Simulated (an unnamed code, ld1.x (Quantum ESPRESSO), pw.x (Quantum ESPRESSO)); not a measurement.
**From atom to crystal: TM potential for rhodium**

- Element: Rh
- Generator: ld1.x (Quantum ESPRESSO) 7.5
- Type: norm-conserving Troullier–Martins (Kleinman–Bylander form)
- Functional: PBE
- Relativity: scalar-relativistic
- Frozen core: [Kr]
- Valence charge: 9
- Reference configuration: 4d8 5s1 5p0
- Partial waves: 5p (bound, empty): rc 4.00 bohr; 4d (bound): rc 2.00 bohr; 5s (bound): rc 2.90 bohr
- Local potential: the s channel
- Core correction: a·sin(br)/r model core inside 1.52 bohr

Crystal test: fcc Rh in pw.x 7.5, no spin, 15³ k-points, Fermi–Dirac smearing 0.01 Ry, cutoffs 85/340 Ry. The reference is all-electron LAPW (unnamed code) with the same functional, mesh and smearing; V0 and B0 come from Birch–Murnaghan fits to the pressures at five volumes. Errors are pseudo minus all-electron; Δ is the rms difference of the E(V) curves that follow from these fits, minima aligned, over ±6 % about the mean V0. Mesh and smearing are coarse, so the numbers serve the comparison and aren't converged zero-temperature values; the lattice is a test structure that the element need not adopt.

```json
{"V (Å³/atom)": "13.416", "P all-electron (GPa)": "13.98", "P pseudo (GPa)": "31.77"}
{"V (Å³/atom)": "13.769", "P all-electron (GPa)": "6.11", "P pseudo (GPa)": "22.03"}
{"V (Å³/atom)": "14.122", "P all-electron (GPa)": "-0.63", "P pseudo (GPa)": "13.64"}
{"V (Å³/atom)": "14.475", "P all-electron (GPa)": "-6.40", "P pseudo (GPa)": "6.42"}
{"V (Å³/atom)": "14.828", "P all-electron (GPa)": "-11.32", "P pseudo (GPa)": "0.21"}
```

All-electron: a0 = 3.834 Å (V0 = 14.09 Å³/atom), B0 = 252.3 GPa.

Pseudopotential: mean pressure error (GPa): +14.47. The pressure does not cross zero within the volumes sampled, so no fit is given. The largest radius (4.00 bohr) exceeds half the bond length (2.56 bohr), so the spheres overlap, which is one possible source of error among others. This is a poor potential for the solid. Atomic configuration tests: 1 of 7 tests not solved or not reliable.

Question: At the middle volume, how do free energy and pressure move when the wave cutoff is lowered (ecutrho kept at four times it)?

Answer:

| cutoff (Ry) | shift of F (meV/atom) | shift of P (GPa) |
| --- | --- | --- |
| 38 | +1207.6 | -83.97 |
| 51 | +27.6 | -2.97 |
| 68 | +7.8 | -0.07 |

The run at the middle volume (120 k-points, 6 iterations) took about 9.1 s on one core of a shared host (Neoverse-V2, 96 threads, 742 GiB, load 31).
